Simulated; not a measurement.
The calculation used an electronic-structure code, DFT PBE, scalar-relativistic, plane waves, PAW. All cells share a 420 eV cutoff and Γ-centred k meshes spaced at most about 0.3 Å⁻¹ (about 0.25 or finer for metals, 2π included). No spin polarisation.

All energies are static (0 K, no zero-point motion).

Two forms of Ge2F3 were relaxed alike.

1. Space group P4mm (No. 99), tetragonal, a = 3.544 Å, c = 7.660 Å. Ge on its first site is surrounded by 1 F at 1.82 Å; Ge on its second site is surrounded by 4 F at 2.03 Å; F on a site of symmetry 2mm is surrounded by 2 Ge at 2.03 Å and 4 F at 2.51 Å; around F on a site of symmetry 4mm lies 1 Ge at 1.82 Å.

2. Space group Fmmm (No. 69), orthorhombic, a = 5.571 Å, b = 7.493 Å, c = 10.582 Å. Around Ge lie 3 F at 2.09–2.13 Å; F on a site of symmetry mm2 is surrounded by 2 Ge at 2.09 Å; around F on a site of symmetry mmm lie 2 Ge at 2.13 Å.

Question: Which is lower in energy, and by how much?

Answer: Cell 1 is lower, by 40 meV/atom. Cell 1 has space group P4mm (No. 99), 19.2 Å³/atom and no gap on its mesh; cell 2 has space group Fmmm (No. 69), 22.1 Å³/atom and no gap. Counting F atoms around Ge (those within 1.25 times the shortest such distance or 1.15 times the sum of covalent radii, 1.27 where that leaves under three; the shortest distance is added where it exceeds 1.18 times the sum of covalent radii; a slash parts the counts of unlike sites), cell 1 has Ge 1/4 and cell 2 has Ge 3 from 2.1 Å. Both come from invented guesses.

No dispersion correction is applied, so the spacing and binding between layers, chains or molecules are poorly described (P4mm, Fmmm), and this can change margins and order among such cells. In P4mm, Fmmm an odd number of electrons in the primitive cell allows no gap without spin; a larger cell or a magnetic state could open one. A magnetic state wasn't ruled out in cells without spin, among them P4mm, Fmmm. Cells relaxed within their symmetry can be saddle points.
